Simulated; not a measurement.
input.yaml

```yaml
crystal:
  lattice:
    - [6.741753691, 0.0, 0.0]
    - [0.0, 6.741753691, 0.0]
    - [0.0, 0.0, 6.741753691]
  atoms:
    - { symbol: La, position: [1.0, 1.0, 0.0] }
    - { symbol: La, position: [0.5, 0.5, 0.5] }
    - { symbol: La, position: [0.25, 0.0, 0.5] }
    - { symbol: La, position: [0.75, 0.0, 0.5] }
    - { symbol: La, position: [0.5, 0.25, 1.0] }
    - { symbol: La, position: [0.5, 0.75, 1.0] }
    - { symbol: La, position: [0.0, 0.5, 0.25] }
    - { symbol: La, position: [0.0, 0.5, 0.75] }
hamiltonian:
  xc: revpbe
  pseudopotentials:
    kind: paw
    paw:
      La: "pseudopotentials/La.paw"
basis:
  ecutwfc: 420
  fft_grid_basis: typed
kpoints:
  mp_grid: { grid: [5, 5, 5], shift: [0, 0, 0] }
magnetization:
  spin_polarized: false
scf:
  occupations: { method: fermi_dirac, width: 0.1 }
```

and its output:

```
Engine: dft, aarch64-unknown-linux-gnu
Pseudopotentials: kind: paw
Pseudopotential: La, paw, valence charge 11, recommended cutoff 420 eV (normal) 
Functional definition: revPBE
  parameter kappa = 1.245
  parameter beta = 0.06672455060314922
  exchange = pbe_x(kappa = kappa, mu = beta*pi^2/3)
  correlation = pbe_c(beta = beta)
Crystal: 8 atoms, lattice volume = 306.421 Å³
Basis set: ecut = 420 eV, 6031 PW (Γ)
Bands: 53, of which v1, the nominal top of the filled ones, is band 44 counted from 1 (43 counted from 0)
Symmetry: 48 space group operations
Space group: Pm-3n (ITA 223), of the structure as read, at distance tolerance 6.7e-5 Å
k-points: 10 of 125
Non-local potential: La, projectors of the file, l = 0: 3, l = 1: 2, l = 2: 2, l = 3: 3
PAW form: soft (Blöchl's): semilocal exchange-correlation on the pseudo side does not see the compensation charge
PAW frozen core: La, regenerated for the run's functional, and the local potential with it (the file was generated under x = pbe(κ = 0.804, μ = 0.2195149727645171), c = pbe(β = 0.06672455060314922))
PAW one-centre angular grid: La, 590 points (default); XC on 64 Gauss nodes
Initial density: superposition of atomic densities (neutral atoms: chi_scale 0, normalization atom), corrected by the library's trained network
Initial wavefunctions: pseudopotential atomic-orbital guess
Functional: x = revpbe(κ = 1.245, μ = 0.2195149727645171), c = pbe(β = 0.06672455060314922)
SCF iter   1: F=—  HF=-50054.982215 eV  |F-HF|=—  |Δ(HF+E_count)|=         —  Δρ=3.54e-3  dr2=4.37e-2  ethr=1.77e-3  ⟨swp⟩=6.6  Hψ=2440  notcnv=0
SCF iter   2: F=—  HF=-50054.983637 eV  |F-HF|=—  |Δ(HF+E_count)|=   1.42e-3  Δρ=2.13e-3  dr2=1.46e-2  ethr=4.96e-5  ⟨swp⟩=2.5  Hψ=1077  notcnv=0
SCF iter   3: F=—  HF=-50054.985909 eV  |F-HF|=—  |Δ(HF+E_count)|=   2.27e-3  Δρ=4.39e-4  dr2=1.21e-3  ethr=1.66e-5  ⟨swp⟩=2.0  Hψ=753  notcnv=0
SCF iter   4: F=—  HF=-50054.985815 eV  |F-HF|=—  |Δ(HF+E_count)|=   9.37e-5  Δρ=1.66e-4  dr2=7.36e-5  ethr=1.38e-6  ⟨swp⟩=2.4  Hψ=739  notcnv=0
SCF iter   5: F=—  HF=-50054.985770 eV  |F-HF|=—  |Δ(HF+E_count)|=   4.50e-5  Δρ=2.97e-5  dr2=1.96e-6  ethr=8.36e-8  ⟨swp⟩=2.7  Hψ=1081  notcnv=0
SCF iter   6: F=—  HF=-50054.985772 eV  |F-HF|=—  |Δ(HF+E_count)|=   1.36e-6  Δρ=8.00e-6  dr2=1.81e-7  ethr=2.23e-9  ⟨swp⟩=3.4  Hψ=1151  notcnv=0
SCF iter   7: F=-50054.985772 eV  HF=-50054.985772 eV  |F-HF|=4.74e-9  |Δ(HF+E_count)|=   1.53e-7  Δρ=1.93e-6  dr2=1.17e-8  ethr=1.14e-10  ⟨swp⟩=3.3  Hψ=1170  notcnv=0
SCF 1 converged in 7 iterations: F = -50054.985772 eV  dr2 = 1.17e-8
SCF converged after 7 iterations
Free energy (F): -50054.985772 eV
Harris-Foulkes:  -50054.985772 eV  (|F-HF|=4.74e-9)
Internal energy: -50054.389884 eV  (E = F + TS)
E sigma→0 (E₀):  -50054.687828 eV
Entropy (-TS):   -0.595888 eV (-74.486 meV/atom)
Fermi energy:    10.668546 eV
--- Per-component energies (eV) ---
  E_band       = -392.690307
  E_kinetic    = 1543.987635
  E_local      = -2783.993635  (includes V_loc(G=0)·N_el)
  E_nonlocal   = 752.809382
  E_hartree    = 885.040633
  E_xc         = -1114.436957
  E_vxc        = -1178.066438  (∫ρ·V_xc dr)
  E_paw        = -43379.389521  (= ΣΔE_a)
  E_vpaw       = -497.506975  (= ΣTr[D̂ρ^β])
  E_aug_tail   = -0.000001  (compensation charges beyond the density's cutoff)
  E_ewald      = -5958.088847
  E_core_change = -0.318572  (= ΣΔE_core)
  E_smearing   = -0.595888  (= −TS)
  E_closure    = -0.000000  (closes the sum)
  Σ components = -50054.985772   (vs F -50054.985772, Δ=0.00e0)
```

Launched by

```sh
dft run input.yaml --threads 4 --pin off --max-ram 8192MiB --backend cpu --events-out ev --progress --plain --runs-dir out
```

On 4 threads of Arm Neoverse V1 (shared host) this took about 3.2 s of wall time and 12 s of CPU time, with 0.85 GiB at the peak.
